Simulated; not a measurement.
All numbers below come from DFT PBE, scalar-relativistic, plane waves, PAW. Several structures of AlPd4 were relaxed, and the powder pattern of one of them was computed from 10° to 70° in 2θ (λ = 1.5406 Å; lines under 1 % are left out).

Cu Kα1 powder pattern (kinematic, no thermal factors).
```json
{"2θ (°)": "16.40", "relative intensity": "4"}
{"2θ (°)": "24.71", "relative intensity": "5"}
{"2θ (°)": "33.15", "relative intensity": "12"}
{"2θ (°)": "36.39", "relative intensity": "21"}
{"2θ (°)": "37.36", "relative intensity": "8"}
{"2θ (°)": "40.16", "relative intensity": "100"}
{"2θ (°)": "41.78", "relative intensity": "22"}
{"2θ (°)": "44.48", "relative intensity": "35"}
{"2θ (°)": "50.04", "relative intensity": "14"}
{"2θ (°)": "56.59", "relative intensity": "10"}
{"2θ (°)": "65.49", "relative intensity": "20"}
```

Question: Which structure gives it?
A. Space group P-3m1 (No. 164), trigonal, a = 2.848 Å, c = 10.802 Å. Al has 6 Pd at 2.54 Å and 6 Al at 2.85 Å; Pd on its first site has 3 Al at 2.54 Å and 9 Pd at 2.85 Å; Pd on its second site has 12 Pd at 2.82–2.85 Å.
B. Space group P-43m (No. 215), cubic, a = 4.484 Å. Around Al lie 4 Pd at 2.24 Å; around Pd lie 1 Al at 2.24 Å and 3 Pd at 2.69 Å.
C. Space group I4/mmm (No. 139), tetragonal, a = 5.985 Å, c = 5.132 Å. Al has 4 Pd at 2.39 Å; Pd has 1 Al at 2.39 Å and 4 Pd at 2.60–2.62 Å.

Answer: A. Its strongest line, at 2θ = 40.16°, has d = λ/(2 sin θ) = 2.244 Å and is the (1 0 2) reflection of the conventional P-3m1 cell with a = 2.848 Å, c = 10.802 Å. The others have their strongest lines at 34.6° (B); 29.8° (C).

The cells needn't be stable.
